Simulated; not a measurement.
# YbN, single run

The command:

```bash
dft run input.yaml --threads 1 --pin off --max-ram 2560MiB --backend cpu --events-out ev --progress --plain --runs-dir out
```

Input:

```yaml
crystal:
  lattice:
    - [2.39820509, 2.39820509, 0.0]
    - [-2.39820509, 2.39820509, 0.0]
    - [0.0, 0.0, 4.79641018]
  atoms:
    - { symbol: Yb, position: [0.0, 0.0, 0.0], spin: 0.9 }
    - { symbol: Yb, position: [0.5, 0.5, 0.5], spin: 0.9 }
    - { symbol: "N", position: [0.0, 0.0, 0.5] }
    - { symbol: "N", position: [0.5, 0.5, 0.0] }
kpoints:
  mp_grid: { grid: [6, 6, 5], shift: [0, 0, 0] }
magnetization:
  spin_polarized: true
scf:
  occupations: { method: fermi_dirac, width: 0.0129 }
hamiltonian:
  pseudopotentials: { kind: paw }
  xc: pbe
  hubbard:
    projectors: all-electron-ortho-atomic
    sites: [{ species: Yb, l: f, u_eff: 4.36 }]
basis:
  ecutwfc: 420
output:
  forces: true
  stress: true
  eigenvalues: true
```

Origin of the cell: a known structure type with other elements, at an estimated volume, so it need not be a known compound.

Output (shortened):

```
SCF iter   1: F=—  HF=-28366.074860 eV  Δρ=1.06e-1  dr2=3.09e1  dr2_m=9.34e-4  M=2.000 μB ∫|m|=2.000 μB
SCF iter   2: F=—  HF=-28361.671097 eV  Δρ=4.52e-2  dr2=5.81e0  dr2_m=4.45e-3  M=1.993 μB ∫|m|=1.993 μB
SCF iter   3: F=—  HF=-28361.255945 eV  Δρ=2.85e-2  dr2=1.58e0  dr2_m=2.23e-3  M=2.000 μB ∫|m|=2.000 μB
SCF iter   4: F=—  HF=-28361.233588 eV  Δρ=1.55e-2  dr2=3.33e-1  dr2_m=2.25e-3  M=2.016 μB ∫|m|=2.016 μB  defer=2
SCF iter   5: F=—  HF=-28361.160427 eV  Δρ=3.32e-3  dr2=1.29e-2  dr2_m=6.28e-5  M=2.017 μB ∫|m|=2.026 μB  defer=1
SCF iter   6: F=—  HF=-28361.205957 eV  Δρ=3.35e-3  dr2=1.04e-2  dr2_m=6.82e-4  M=2.009 μB ∫|m|=2.009 μB
SCF iter   7: F=—  HF=-28361.208215 eV  Δρ=1.20e-3  dr2=2.61e-3  dr2_m=4.43e-5  M=2.020 μB ∫|m|=2.020 μB
SCF iter   8: F=—  HF=-28361.214619 eV  Δρ=1.70e-3  dr2=1.25e-3  dr2_m=3.62e-4  M=2.001 μB ∫|m|=2.001 μB
SCF iter   9: F=—  HF=-28361.216995 eV  Δρ=7.85e-4  dr2=2.80e-4  dr2_m=8.49e-5  M=1.991 μB ∫|m|=1.991 μB
SCF iter  10: F=—  HF=-28361.218626 eV  Δρ=5.82e-4  dr2=1.61e-4  dr2_m=3.87e-5  M=1.982 μB ∫|m|=1.982 μB
[… 3 lines left out …]
SCF iter   4: F=—  HF=-28361.352121 eV  Δρ=1.20e-3  dr2=4.13e-3  dr2_m=3.21e-5  M=1.969 μB ∫|m|=1.996 μB  defer=340
SCF iter   5: F=—  HF=-28361.350653 eV  Δρ=5.82e-4  dr2=4.34e-4  dr2_m=2.07e-5  M=1.967 μB ∫|m|=1.994 μB  defer=340
SCF iter   6: F=—  HF=-28361.350804 eV  Δρ=5.21e-4  dr2=1.07e-4  dr2_m=2.90e-5  M=1.967 μB ∫|m|=1.994 μB  defer=340
SCF iter   7: F=—  HF=-28361.350866 eV  Δρ=3.63e-4  dr2=4.09e-5  dr2_m=1.87e-5  M=1.967 μB ∫|m|=1.994 μB  defer=340
SCF iter   8: F=—  HF=-28361.351040 eV  Δρ=5.30e-4  dr2=2.11e-4  dr2_m=2.66e-5  M=1.967 μB ∫|m|=1.993 μB  defer=340  recentre
SCF iter   9: F=—  HF=-28361.350891 eV  Δρ=2.84e-4  dr2=2.42e-5  dr2_m=1.29e-5  M=1.967 μB ∫|m|=1.993 μB  defer=340
SCF iter  10: F=—  HF=-28361.350923 eV  Δρ=8.78e-5  dr2=5.11e-6  dr2_m=1.60e-6  M=1.967 μB ∫|m|=1.993 μB  defer=340
SCF iter  11: F=—  HF=-28361.350920 eV  Δρ=2.04e-5  dr2=1.22e-7  dr2_m=1.23e-7  M=1.967 μB ∫|m|=1.994 μB  defer=340
SCF iter  12: F=—  HF=-28361.350921 eV  Δρ=7.97e-6  dr2=2.74e-8  dr2_m=1.91e-8  M=1.967 μB ∫|m|=1.994 μB  defer=340
SCF iter  13: F=-28361.350921 eV  HF=-28361.350921 eV  Δρ=2.40e-6  dr2=2.78e-9  dr2_m=1.17e-9  M=1.967 μB ∫|m|=1.994 μB
SCF 1 converged in 13 iterations: F = -28361.350921 eV  dr2 = 2.78e-9
SCF converged after 23 iterations (10 of them in the search for the orbital order of the open f shells)
Magnetization: 1.9667 μB (29.9833 up, 28.0167 down)
Absolute magnetization: 1.9894 μB (∫|ρ↑−ρ↓|, with the PAW one-centre terms)
Spin contamination: 0.0058 ħ² per cell (⟨S²⟩ above its minimum at these occupations)
Per-site moments (μB) at R_I (Å): [(0.920599, 0.989260), (0.920599, 0.989260), (0.043332, 0.989260), (0.043332, 0.989260)]
Free energy (F): -28361.350921 eV
Harris-Foulkes:  -28361.350921 eV  (|F-HF|=1.11e-9)
Internal energy: -28361.349410 eV  (E = F + TS)
E sigma→0 (E₀):  -28361.350166 eV
Entropy (-TS):   -0.001511 eV (-0.378 meV/atom)
Fermi energy:    16.022381 eV
--- Per-component energies (eV) ---
  E_band       = 233.305779
  E_kinetic    = 1009.466263
  E_local      = -10550.593967  (includes V_loc(G=0)·N_el)
  E_nonlocal   = 1087.540391
  E_hartree    = 4521.501063
  E_xc         = -467.904904
  E_vxc        = -587.199568  (∫ρ·V_xc dr)
  E_hubbard    = 0.532014  (on-site DFT+U / exact-exchange correction)
  E_vhub       = -55.908224  (the Hubbard potential's part of the band-sum identity)
  E_paw        = -14904.225264  (= ΣΔE_a)
  E_vpaw       = 286.994623  (= ΣTr[D̂ρ^β])
  E_aug_tail   = 0.000196  (compensation charges beyond the density's cutoff)
  E_ewald      = -9057.665201
  E_smearing   = -0.001511  (= −TS)
  Σ components = -28361.350921   (vs F -28361.350921, Δ=0.00e0)
--- Forces (eV/Å), atoms counted from 1 ---
  atom   1  Yb     0.000000     0.000000     0.000000
  atom   2  Yb     0.000000     0.000000     0.000000
  atom   3  N      0.000000     0.000000     0.000000
  atom   4  N     -0.000000     0.000000    -0.000000
  max |Σ_I F_I| component: 0.0 eV/Å
--- Stress (GPa, compression-positive) ---
        0.608439      -0.820816       0.000000
       -0.820816       0.608439       0.000000
        0.000000       0.000000       0.084669
  P = ⅓ Tr σ = 0.4338 GPa (4.338 kbar)
Occupation matrices written to <dir>
```

Caveats: no spin-orbit coupling, though heavy elements are present; one start, so the magnetic state may not be the lowest; the k mesh is coarse if the cell is a metal; typed moments were cut to what the open shells hold.

Time: 45 s on 1 thread of Intel(R) Xeon(R) 6975P-C (Granite Rapids) (shared host), peak memory 0.54 GiB, from the program's own first density.
